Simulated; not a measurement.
Crystal: TiAs.

```xyz
2
Lattice="3.5863 0.0000 0.0000 0.0000 3.5863 0.0000 0.0000 0.0000 2.8093" Properties=species:S:1:pos:R:3 pbc="T T T"
Ti    0.0000    0.0000    0.0000
As    1.7932    1.7932    0.0000
```

The cell was built by a generator and needn't be a form met in nature.

| Quantity | Value |
| --- | --- |
| Program | unnamed code |
| Task | relaxation of cell and atoms |
| Functional | LDA |
| Potentials or basis | built-in PAW |
| Cutoff | 420 eV (not typed: the program's choice for these potentials) |
| k mesh | 8 × 8 × 9 |
| Occupations | fermi-dirac, width 0.05 eV |
| Spin | no spin polarisation |
| Hubbard terms | Ti d U = 3 eV |

At the start: volume 18.07 Å³/atom.

Question: How do energy, volume and symmetry change on relaxing?

Answer: It ends after 6 steps and the volume is 18.43 Å³/atom (+2.0 %); space group P4/mmm (No. 123, to 0.05 Å).

Step by step:
```tsv
step	energy change (eV)	largest force (eV/Å)	volume (Å³)
1	0.0000	0.0000	36.13
2	-0.0079	0.0000	37.28
3	-0.0109	0.0000	36.90
4	-0.0109	0.0000	36.83
5	-0.0109	0.0000	36.86
6	-0.0112	0.0000	36.86
```

Final structure:
```
Ti As
1.0
     3.58260    0.00000    0.00000
     0.00000    3.58260    0.00000
     0.00000    0.00000    2.87151
Ti As
1 1
Direct
  0.00000 0.00000 0.00000
  0.50000 0.50000 0.00000
```

Caveat: the plane-wave basis is chosen anew once the cell has moved, so the energies of steps on either side of that aren't comparable; U without spin polarisation on a metal has little footing; the PAW data sets come from PBE, with cores solved anew for the run's functional, which leaves a small shift of forces and pressure; the U is typed as a test and isn't derived for this compound.

The LDA+U cell relaxation behind this (2 atoms in its input) took 23 s (wall time) on 2 threads of Intel Xeon Platinum 8259CL (Skylake/Cascade Lake), with a peak memory of 0.45 GiB. The command was `dft run input.yaml --threads 2 --pin off --max-ram 5632MiB --backend cpu --events-out ev --progress --plain --runs-dir out`. The host was shared, and the program was a development build.
